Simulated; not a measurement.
All numbers below come from an electronic-structure code, DFT PBE, scalar-relativistic, plane waves, PAW. All cells share a 420 eV cutoff and Γ-centred k meshes spaced at most about 0.3 Å⁻¹ (about 0.25 or finer for metals, 2π included). Spin is collinear.

Temperature and zero-point effects are left out.

Compare these two cells of GaNiC6N6, each relaxed at this level.

1. (parallel moments up to 0.6 μB)

```xyz
14
Lattice="0.0000 5.1534 5.1534 5.1534 0.0000 5.1534 5.1534 5.1534 0.0000" Properties=species:S:1:pos:R:3 pbc="T T T"
Ga    5.1534    5.1534    5.1534
Ni    0.0000    0.0000    0.0000
C     1.9528    5.1534    5.1534
C     5.1534    1.9528    5.1534
C     5.1534    5.1534    1.9528
C     8.3541    5.1534    5.1534
C     5.1534    8.3541    5.1534
C     5.1534    5.1534    8.3541
N     3.1157    5.1534    5.1534
N     5.1534    3.1157    5.1534
N     5.1534    5.1534    3.1157
N     7.1911    5.1534    5.1534
N     5.1534    7.1911    5.1534
N     5.1534    5.1534    7.1911
```

2. (parallel moments up to 0.8 μB)

```xyz
14
Lattice="0.0000 5.2424 5.2424 5.2424 0.0000 5.2424 5.2424 5.2424 0.0000" Properties=species:S:1:pos:R:3 pbc="T T T"
Ga    0.0000    0.0000    0.0000
Ni    5.2424    5.2424    5.2424
C     2.1346    5.2424    5.2424
C     5.2424    2.1346    5.2424
C     5.2424    5.2424    2.1346
C     8.3502    5.2424    5.2424
C     5.2424    8.3502    5.2424
C     5.2424    5.2424    8.3502
N     3.2975    5.2424    5.2424
N     5.2424    3.2975    5.2424
N     5.2424    5.2424    3.2975
N     7.1874    5.2424    5.2424
N     5.2424    7.1874    5.2424
N     5.2424    5.2424    7.1874
```

Task: Which placement of the atoms is lower in energy, and by how much?

Result: Cell 1 is lower, by 156 meV/atom. The two share one framework of sites and differ in which element sits where. Cell 1 has space group Fm-3m (No. 225), 19.6 Å³/atom and no gap on its mesh; cell 2 has space group Fm-3m (No. 225), 20.6 Å³/atom and no gap. The shortest distance is 1.16 Å (C–N) in cell 1 and 1.16 Å (C–N) in cell 2. The denser one is the lower, and pressure would at first widen the difference. Even the lower one lies +0.43 eV/atom against the reference forms of the elements (uncorrected), so neither is stable at this level. In cell 1, Ga is surrounded by 6 N at 2.04 Å; Ni is surrounded by 6 C at 1.95 Å; C has 1 N at 1.16 Å and 1 Ni at 1.95 Å; N is surrounded by 1 C at 1.16 Å and 1 Ga at 2.04 Å. In cell 2, Ga is surrounded by 6 C at 2.13 Å; Ni is surrounded by 6 N at 1.94 Å; C has 1 N at 1.16 Å and 1 Ga at 2.13 Å; N has 1 C at 1.16 Å and 1 Ni at 1.94 Å. Both come from invented guesses.

In such compounds of Ni a zero gap at this level may well be an artefact, since no Hubbard U is applied. The magnetic state reached may not be the lowest. Cells relaxed within their symmetry can be saddle points.
